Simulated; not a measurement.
Two states of CoF2

```yaml
crystal:
  lattice:
    - [4.41182, 0.00000, 0.00000]
    - [0.00000, 4.41182, 0.00000]
    - [0.00000, 0.00000, 2.87919]
  atoms:
    - { symbol: Co, position: [0.00000, 0.00000, 0.00000] }
    - { symbol: Co, position: [0.50000, 0.50000, 0.50000] }
    - { symbol: F, position: [0.30280, 0.30280, 0.00000] }
    - { symbol: F, position: [0.19720, 0.80280, 0.50000] }
    - { symbol: F, position: [0.69720, 0.69720, 0.00000] }
    - { symbol: F, position: [0.80280, 0.19720, 0.50000] }
```

Method: a composed functional ({exchange: pbe, correlation: pbe, exx: [{coeff: 0.156, omega: 0.982}, {coeff: 0.125}]}); PAW, plane waves to 420 eV, 4×4×6 Γ-centred mesh, fermi-dirac occupations (width 0.1 eV), atoms fixed.

State A: Co1 up, Co2 up (collinear spin). State B: Co1 up, Co2 down (collinear spin).

Problem. Which state is lower, and how do they differ?

Solution. State B is lower by 12.9 meV an atom at zero smearing.

```csv
state,free energy (meV/atom),largest moment in a small sphere (μB),net moment (μB/cell),gap on mesh (eV),pressure (GPa),largest force (eV/Å)
A,12.9,2.54,6.00,2.77,47.6,0.73
B,0.0,2.50,0.00,2.86,47.1,0.75
```

Origin: a known structure type with other elements, at an estimated volume, so it need not be a known compound. Caveats: atoms or cell far from equilibrium; gaps of Fe, Co and Ni magnets come out low on these datasets; the exchange threshold is loose for a stress; the SCF threshold is loose for a stress.

Of two timed runs behind this (inputs of 6 atoms), the shorter took 4.2 min of wall time and the longer 4.5 min, on 2 threads (processor not recorded). The program was a development build.
